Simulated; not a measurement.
# 4 guesses for TaCl3F and where they end

Theory: DFT PBE, scalar-relativistic, plane waves, PAW. Settings: cutoff 420 eV, Γ-centred meshes spaced at most about 0.3 Å⁻¹, and about 0.25 Å⁻¹ or finer for metals (2π included), Gaussian smearing. Collinear spin in cells that started with moments and kept them past the coarse steps, no spin elsewhere.

Each guess was relaxed in cell and atoms at zero pressure, within the symmetry of its start. Temperature and zero-point effects are left out. Coordination counts Cl or F atoms around Ta (for each partner element, those within 1.25 times its shortest distance or 1.15 times the sum of covalent radii, where it is the nearest in units of that sum or under 1.3; a plus sign parts groups by distance over the sum of covalent radii).

| guess | made from | start group | V start (Å³/atom) | end group | V end (Å³/atom) | coordination at the end | gap on mesh (eV) | largest moment (μB) | E over the lowest end (meV/atom) |
| --- | --- | --- | --- | --- | --- | --- | --- | --- | --- |
| 1 | AgNO3 type | R3m | 26.5 | R3m | 37.8 | Ta 4 | 0 | 0.3 | 0 |
| 2 | TiPbO3 type | Pm-3m | 19.7 | Pm-3m | 21.4 | Ta 6 | 0 | 0.2 | 642 |
| 3 | GaFe3As type | P-6m2 | 20.8 | P-6m2 | 18.8 | Ta 3+6 | 0 | 0.6 | 1163 |
| 4 | KCrF3 type | P4/mmm | 21.4 | ? | ? | ? | ? | ? | ? |

Guess 4 as it starts:

```cif
data_structure
_symmetry_space_group_name_H-M 'P 1'
_symmetry_Int_Tables_number 1
_cell_length_a 4.5635
_cell_length_b 4.5635
_cell_length_c 5.1287
_cell_angle_alpha 90.000
_cell_angle_beta 90.000
_cell_angle_gamma 90.000
_cell_volume 106.81
loop_
_atom_site_label
_atom_site_type_symbol
_atom_site_fract_x
_atom_site_fract_y
_atom_site_fract_z
_atom_site_occupancy
Ta1 Ta 0.00000 0.00000 0.00000 1
Cl1 Cl 0.00000 0.00000 0.50000 1
Cl2 Cl 0.00000 0.50000 0.00000 1
Cl3 Cl 0.50000 0.00000 0.00000 1
F1 F 0.50000 0.50000 0.50000 1
```

Question: Predict the end of this guess and its energy over the lowest end.

Answer: It ends in space group Pm-3m (No. 221), with a = 4.745 Å, 21.4 Å³/atom and no gap, without spin. It lies 0.64 eV/atom over the lowest end, within the noise of guess 2 and below guess 3. Counting Cl or F atoms around Ta, this end has Ta 6 and the lowest (guess 1) has Ta 4.

```yaml
crystal:
  lattice:
    - [4.74503, 0.00000, 0.00000]
    - [0.00000, 4.74503, 0.00000]
    - [0.00000, 0.00000, 4.74503]
  atoms:
    - { symbol: Ta, position: [0.00000, 0.00000, 0.00000] }
    - { symbol: Cl, position: [0.00000, 0.00000, 0.50000] }
    - { symbol: Cl, position: [0.00000, 0.50000, 0.00000] }
    - { symbol: Cl, position: [0.50000, 0.00000, 0.00000] }
    - { symbol: F, position: [0.50000, 0.50000, 0.50000] }
```

The zero of energy is the elements' standard structures at the same level (Cl₂, F₂ as molecules); no fitted shifts are applied.

Question: Is the lowest end bound against the elements?

Answer: Yes: its formation energy is −1.54 eV/atom. It lies below the elements, which doesn't yet make it stable against other compounds or structures.

The k mesh leaves some 4 meV/atom of noise in the energy of each metallic cell. Weakly bound directions are ill-defined at this level, which has no dispersion term (R3m), and this can change margins and order among such cells. These runs have no spin–orbit coupling, which can matter for Ta. In Pm-3m at 21.4 Å³/atom an odd number of electrons in the primitive cell allows no gap without spin; a larger cell or a magnetic state could open one. Another magnetic order may lie lower. Cells relaxed within their symmetry can be saddle points. A lower structure may well exist outside this small set. Some structure types and database cells were kept out of the candidates from the start, so a known form may be missing.

Time and hardware: 4 of the runs behind this (PBE cell relaxation; inputs of 5 atoms) needed 1.8 to 7.6 min of wall time each, on one thread of Intel Xeon at 2.5 GHz (Skylake/Cascade Lake). Launch command: `dft run input.yaml --threads 1 --pin off --max-ram 2560MiB --backend cpu --events-out ev --progress --plain --runs-dir out`. The hosts were shared, so the times are rough. The program was a development build.
